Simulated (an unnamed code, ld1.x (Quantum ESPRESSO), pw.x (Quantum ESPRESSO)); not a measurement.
**gold: does the PAW potential hold in the solid?**

- Element: Au
- Generator: ld1.x (Quantum ESPRESSO) 7.5
- Type: PAW
- Functional: PBE
- Relativity: scalar-relativistic
- Frozen core: [Kr] 4d10 4f14
- Valence charge: 19
- Reference configuration: 5s2 5p6 5d10 6s1 6p0
- Partial waves: 5s (bound): rcut 1.40, rcutus 1.95 bohr; 6s (bound): rcut 1.40, rcutus 1.95 bohr; 5p (bound): rcut 1.40, rcutus 1.45 bohr; 6p (bound, empty): rcut 1.40, rcutus 1.45 bohr; 5d (bound): rcut 1.70, rcutus 1.85 bohr; 5d channel at 0.2 Ry: rcut 1.70, rcutus 1.85 bohr
- Local potential: all-electron potential smoothed inside 1.15 bohr (lloc = -2)
- Core correction: Bessel-smoothed model core inside 1.40 bohr
- Augmentation charge: BESSEL, radius 1.10 bohr

Atomic tests: cutoffs needed: 45 Ry and 80 Ry (the cutoffs (Ry, on a coarse ladder) from which the occupation-weighted sum of valence levels, in a spherical-Bessel basis at the reference potential, stays within 10 and 1 mRy of its value at 400 Ry); ghost test: no extra level below or beside the all-electron valence levels (s, p, d, f tested) (spherical-Bessel basis up to 400 Ry, 20 bohr box); configuration tests: test run stopped at test 4 of 7 (negative rho).

Crystal test: bcc Au in pw.x 7.5, no spin, 14³ k-points, Fermi–Dirac smearing 0.01 Ry, cutoffs 100/800 Ry. The reference is all-electron LAPW (unnamed code) with the same functional, mesh and smearing; V0 and B0 come from Birch–Murnaghan fits to the pressures at five volumes. Errors are pseudo minus all-electron; Δ is the rms difference of the E(V) curves that follow from these fits, minima aligned, over ±6 % about the mean V0. Mesh and smearing are coarse, so the numbers serve the comparison and aren't converged zero-temperature values; the lattice is a test structure that the element need not adopt.

| V (Å³/atom) | P all-electron (GPa) | P pseudo (GPa) |
| --- | --- | --- |
| 17.106 | 8.24 | 7.48 |
| 17.556 | 3.80 | 3.14 |
| 18.006 | 0.07 | -0.53 |
| 18.456 | -3.07 | -3.60 |
| 18.906 | -5.69 | -6.16 |

All-electron: a0 = 3.303 Å (V0 = 18.01 Å³/atom), B0 = 136.2 GPa.

Pseudopotential: mean pressure error (GPa): -0.61; a0 (Å): 3.298; a0 error (%): -0.15; B0 error (%): +0.6; Δ (meV/atom): 2.4. Atomic configuration tests: test run stopped at test 4 of 7 (negative rho).

Question: At the middle volume, how do free energy and pressure move when the wave cutoff is lowered (ecutrho held at 800 Ry)?

Answer:

| cutoff (Ry) | shift of F (meV/atom) | shift of P (GPa) |
| --- | --- | --- |
| 45 | +120.8 | -1.98 |
| 60 | +32.3 | -0.98 |
| 80 | +4.6 | +0.04 |

The run at the middle volume (104 k-points, 9 iterations) took about 46 s on one core of a shared host (Intel(R) Xeon(R) Platinum 8488C, 192 threads, 744 GiB, load 40).
